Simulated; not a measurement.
## NiAgF2, a known structure type with other elements, at an estimated volume

```xyz
8
Lattice="1.5718 0.9075 6.4097 -1.5718 2.7224 0.0000 4.7154 -0.9075 -6.4097" Properties=species:S:1:pos:R:3 pbc="T T T"
Ag    0.0000    0.0000    0.0000
Ag    3.1436    0.0000    0.0000
F     3.1436    1.8149   -4.2714
F     1.5718    2.7224    2.1383
F     3.1436    0.0000   -2.1383
F     1.5718    0.9075    4.2714
Ni    1.5718    0.9075   -3.2049
Ni    0.0000    1.8149    3.2049
```

The numbers come from plane-wave PAW DFT: r2SCAN, with U_eff = 2.94 eV on Ni d (all-electron-ortho-atomic projectors), collinear spin, 500 eV, 4×8×4 Γ-centred k points, methfessel-paxton occupations (width 0.0553 eV). Nothing was relaxed.

Magnetic state (reached from a saved solution, and it need not be the lowest): Ni7 up, Ni8 up.

**Moments.** Ni7 +1.61, Ni8 +1.61 μB of spin moment in Bader basins; net size 3.37 μB a cell.
**Electronic structure.** It is a metal, with about 3.9 states/eV a cell as the mean within 0.25 eV of the Fermi level, mostly Ni d (67 %) and Ag s (16 %).
**Charges.** Bader charges in e: Ni +1.28, Ag +0.28, F -0.78. In the mean Ni gives up most and F takes most.
**Contacts.** F–Ni at 2.11 Å: least valence density 0.35 e/Å³ and ELF 0.06 there. Ag–F at 2.14 Å: least valence density 0.48 e/Å³ and ELF 0.08 there. These are pseudo-fields; inside the PAW spheres they differ from the all-electron ones.

Origin: a known structure type with other elements, at an estimated volume, so it need not be a known compound. Caveats: another magnetic order, which this cell may not hold, can open a gap; the k mesh is coarse if the cell is a metal; atoms or cell far from equilibrium.

Run time: the run behind this (8 atoms in its input) took 4.8 min of wall time on one thread (processor not recorded). The program was a development build.
